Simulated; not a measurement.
## Calculated with an electronic-structure code: MnO₂, settings compared

Input:

```yaml
crystal:
  lattice:
    - [4.46074113, 0.0, 0.0]
    - [0.0, 4.46074113, 0.0]
    - [0.0, 0.0, 2.93227566]
  atoms:
    - { symbol: Mn, position: [0.0, 0.0, 0.0], spin: 3.3 }
    - { symbol: Mn, position: [0.5, 0.5, 0.5], spin: 3.3 }
    - { symbol: O, position: [0.304, 0.304, 0.0], spin: -0.4 }
    - { symbol: O, position: [0.696, 0.696, 0.0], spin: -0.4 }
    - { symbol: O, position: [0.804, 0.196, 0.5], spin: -0.4 }
    - { symbol: O, position: [0.196, 0.804, 0.5], spin: -0.4 }
kpoints:
  mp_grid: { grid: [4, 4, 6], shift: [0, 0, 0] }
magnetization:
  spin_polarized: true
scf:
  occupations: { method: gaussian, width: 0.0571 }
hamiltonian:
  pseudopotentials: { kind: paw }
  xc: r2scan
  hubbard:
    projectors: all-electron-ortho-atomic
    sites: [{ species: Mn, l: d, u_eff: 6.76 }]
basis:
  ecutwfc: 500
output:
  forces: true
  stress: true
  eigenvalues: true
  write_density: true
  write_potential: true
  elf: true
  volumetric_format: npy
```

Launch command:

```bash
dft run input.yaml --threads 1 --pin off --max-ram 2560MiB --backend cpu --events-out ev --progress --plain --runs-dir out
```

Origin of the cell: a known structure type with other elements, at an estimated volume, so it need not be a known compound.

Output of this run (shortened):

```
Mn: projections on atomic orbitals take those of the free atom [Ne] 3s2 3p6 3d5 4s2, of charge +0.00 (hamiltonian.pseudopotentials.projection_atoms); the dataset's partial waves leave at most […]
O: projections on atomic orbitals take those of the free atom [He] 2s2 2p4, of charge +0.00 (hamiltonian.pseudopotentials.projection_atoms); the dataset's partial waves leave at most 1.9e-8 o […]
Pseudopotentials: kind: paw
Pseudopotential: Mn, paw, valence charge 15, recommended cutoff 500 eV (meta_gga), Mn.paw
Pseudopotential: O, paw, valence charge 6, recommended cutoff 500 eV (meta_gga), O.paw
Functional definition: r2SCAN
  exchange = r2scan_x(k0 = k0, k1 = k1, a1 = a1)
  correlation = r2scan_c
Crystal: 6 atoms, lattice volume = 58.347 Å³
Basis set: ecut = 500 eV, 1487 PW (Γ), exchange–correlation on 144×144×96 points (64 copies of the dense FFT grid, shifted against one another)
Bands: 38, of which v1, the nominal top of the filled ones, is band 27 counted from 1 (26 counted from 0)
[… 11 lines left out …]
Initial density: superposition of atomic densities (chi_scale 0.1, normalization cell, long waves kept (reshape's long-wave potential 0.00 eV rms))
Starting moments: Σ|m| = 8.2 μB on 6 of 6 sites
Functional: x = r2scan, c = r2scan; τ floored in thin density (d = 2e-4 eV/Å³)
SCF iter   1: F=—  HF=-10073.975569 eV  Δρ=1.44e-1  dr2=1.12e1  dr2_τ=7.30e-2  dr2_m=2.91e0  M=6.010 μB ∫|m|=9.577 μB  defer=1
SCF iter   2: F=—  HF=-10072.170011 eV  Δρ=3.12e-2  dr2=1.25e0  dr2_τ=4.04e-2  dr2_m=6.23e-2  M=6.000 μB ∫|m|=9.721 μB  defer=160  κ⁻¹=1.0e0(r=1)
SCF iter   3: F=—  HF=-10073.830604 eV  Δρ=1.98e-2  dr2=5.04e-1  dr2_τ=6.91e-3  dr2_m=1.10e-2  M=6.000 μB ∫|m|=9.656 μB  defer=167  κ⁻¹=7.1e-3(r=2)
SCF iter   4: F=—  HF=-10074.994969 eV  Δρ=8.17e-3  dr2=4.87e-2  dr2_τ=2.47e-3  dr2_m=4.50e-3  M=6.000 μB ∫|m|=9.596 μB  defer=168  κ⁻¹=1.5e-4(r=3)
SCF iter   5: F=—  HF=-10075.415112 eV  Δρ=1.09e-2  dr2=6.49e-2  dr2_τ=9.14e-4  dr2_m=1.47e-2  M=6.000 μB ∫|m|=9.484 μB  defer=173  κ⁻¹=1.3e-4(r=4)
[… 10 lines left out …]
SCF iter  16: F=—  HF=-10075.871086 eV  Δρ=4.73e-5  dr2=3.58e-6  dr2_τ=7.32e-8  dr2_m=4.66e-8  M=6.001 μB ∫|m|=9.154 μB  defer=172  κ⁻¹=9.2e-5(r=8)
SCF iter  17: F=—  HF=-10075.871088 eV  Δρ=2.57e-5  dr2=7.23e-7  dr2_τ=1.13e-8  dr2_m=1.09e-8  M=6.001 μB ∫|m|=9.152 μB  defer=172  κ⁻¹=1.2e-5(r=8)
SCF iter  18: F=—  HF=-10075.871088 eV  Δρ=1.76e-5  dr2=3.75e-7  dr2_τ=7.18e-9  dr2_m=2.14e-9  M=6.001 μB ∫|m|=9.152 μB  defer=172  κ⁻¹=9.5e-6(r=8)
SCF iter  19: F=—  HF=-10075.871088 eV  Δρ=9.82e-6  dr2=8.92e-8  dr2_τ=2.11e-9  dr2_m=1.86e-8  M=6.001 μB ∫|m|=9.152 μB  κ⁻¹=1.7e-5(r=8)
SCF iter  20: F=-10075.871089 eV  HF=-10075.871089 eV  Δρ=5.50e-6  dr2=8.39e-9  dr2_τ=5.31e-10  dr2_m=5.09e-9  M=6.001 μB ∫|m|=9.152 μB
SCF 1 converged in 20 iterations: F = -10075.871089 eV  dr2 = 8.39e-9
this state was not tested for a lower state beside it, because the mixer in use, unlike msr1, does not test its closes by its own steps (another_mixer; see scf.mixing.algorithm and scf.lower_state_search)
SCF converged after 20 iterations
Magnetization: 6.0014 μB (30.0007 up, 23.9993 down)
Absolute magnetization: 9.1521 μB (∫|ρ↑−ρ↓|, with the PAW one-centre terms)
Spin contamination: 1.0552 ħ² per cell (⟨S²⟩ above its minimum at these occupations)
Per-site moments (μB) at R_I (Å): [(3.285269, 0.791078), (3.285269, 0.791078), (-0.372274, 0.791078), (-0.372274, 0.791078), (-0.372274, 0.791078), (-0.372274, 0.791078)]
Free energy (F): -10075.871089 eV
Harris-Foulkes:  -10075.871089 eV  (|F-HF|=9.30e-8)
Internal energy: -10075.867322 eV  (E = F + TS)
E sigma→0 (E₀):  -10075.869206 eV
Entropy (-TS):   -0.003766 eV (-0.628 meV/atom)
Fermi energy:    9.209708 eV
--- Per-component energies (eV) ---
  E_band       = -702.268859
  E_kinetic    = 1297.259740
  E_local      = -5570.480500  (includes V_loc(G=0)·N_el)
  E_nonlocal   = 673.524320
  E_hartree    = 2185.200306
  E_xc         = -510.611985
  E_vxc        = -741.397048  (∫ρ·V_xc dr)
  E_hubbard    = 6.354885  (on-site DFT+U / exact-exchange correction)
  E_vhub       = -20.174337  (the Hubbard potential's part of the band-sum identity)
  E_paw        = -3252.990400  (= ΣΔE_a)
  E_vpaw       = -760.017708  (= ΣTr[D̂ρ^β])
  E_aug_tail   = 0.004200  (compensation charges beyond the density's cutoff)
  E_vtau       = 48.616343  (kinetic-family band-sum trace: ∫τ·v_τ [+ j·A + Jᵃ·Aᵃ] dr)
[… 8 lines left out …]
  atom   3  O      0.048777     0.048777     0.000000
  atom   4  O     -0.048777    -0.048777     0.000000
  atom   5  O      0.048777    -0.048777     0.000000
  atom   6  O     -0.048777     0.048777     0.000000
  max |Σ_I F_I| component: 6.94e-18 eV/Å
--- Stress (GPa, compression-positive) ---
        6.104902       0.000000       0.000000
        0.000000       6.104902       0.000000
        0.000000       0.000000      12.743523
  P = ⅓ Tr σ = 8.3178 GPa (83.178 kbar)
Occupation matrices written to <dir>
```

The same input was run again with these changes:

1. `kpoints.mp_grid.shift` [0, 0, 0] → [0.5, 0.5, 0.5]
2. `scf.convergence.dr2_threshold` default → 0.0001
3. `hamiltonian.xc` r2scan → pbe; `kpoints.mp_grid.grid` [4, 4, 6] → [3, 3, 5]
4. `hamiltonian.xc` r2scan → rpbe; `kpoints.mp_grid.shift` [0, 0, 0] → [0.5, 0.5, 0.5]

```
 run        end  SCF iterations  P (GPa)  max force component (eV/Å)  moment (μB)  ΔE(σ→0) (meV/atom)
base  converged              20     8.32                       0.049         6.00                   0
   1  converged              16     9.70                       0.009         6.00               -3.29
   2  converged              14     8.36                       0.046         6.00                0.00
   3  converged              15    13.07                       0.014         6.04                   –
   4  converged              13    19.17                       0.022         6.00                   –
```

Energies are compared only where functional, datasets, charge and starting cell are the same.

Not properties of the system: run 3 (too coarse or loose: `kpoints.mp_grid.grid` = [3, 3, 5]).

Caveats of the base run: one start, so the magnetic state may not be the lowest; the k mesh is coarse if the cell is a metal.

Run 2: the SCF threshold is loose for forces.
Run 4: forces of this functional can be a tenth off on datasets made under PBE.

The base run ran for 40 s of wall time on 1 CPU thread(s) of a shared host, from the program's own first density.
